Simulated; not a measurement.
**What DFT gives for Ca$_{2}$NiN$_{2}$**

```yaml
crystal:
  lattice:
    - [-0.00127, 3.56632, -0.01460]
    - [3.59464, -0.00127, -0.00544]
    - [1.80597, 1.80745, -6.04170]
  atoms:
    - { symbol: Ni, position: [0.00935, 0.02537, 0.98120] }
    - { symbol: Ca, position: [0.31660, 0.37914, 0.30874] }
    - { symbol: Ca, position: [0.64357, 0.61230, 0.72577] }
    - { symbol: N, position: [0.11215, 0.12127, 0.72510] }
    - { symbol: N, position: [0.88431, 0.86364, 0.28977] }
```

The numbers come from plane-wave PAW DFT: PBE, spin-orbit coupling, 420 eV, 5×5×3 (shifted by 0.5, 0, 0 steps) k points, fermi-dirac occupations (width 0.1 eV). Nothing was relaxed.

Magnetic state (reached from a saved solution, and it need not be the lowest): Ni1 along (0.78, 0.63, 0.06), N4 along (0.77, 0.63, 0.06), N5 along (0.77, 0.63, 0.06).

Question: How large are the moments?

Answer: Ni1 0.82, N4 0.41, N5 0.36 μB of spin moment in Bader basins; net size 1.66 μB a cell.

Question: Give the Bader charges.

Answer: Bader charges in e: Ca +1.41, Ni +0.17, N -1.57 to -1.44. In the mean Ca gives up most and N takes most.

Question: What happens at the Fermi level?

Answer: It is a metal, with about 2.1 states/eV a cell as the mean within 0.25 eV of the Fermi level, mostly N p (52 %) and Ni d (37 %).

Question: Is it stable against the elements?

Answer: -0.46 eV an atom against the elements' usual phases (free molecules for gases, crystals otherwise, with no correction for O₂ or N₂), so it is bound against them; other compounds may still compete. Relaxing would lower it.

Origin: a strained cell with displaced atoms, so it need not be a known compound. Caveats: semilocal functionals often miss the gap of such magnets; the k mesh is coarse if the cell is a metal; atoms or cell far from equilibrium; the SCF threshold is loose for a stress.

Timing: the run behind this (5 atoms in its input) needed 5.7 min on 2 threads (processor not recorded). Command: `dft run input.yaml --threads 2 --pin off --max-ram 5120MiB --backend cpu --events-out ev --progress --plain --runs-dir out`. The program was a development build.
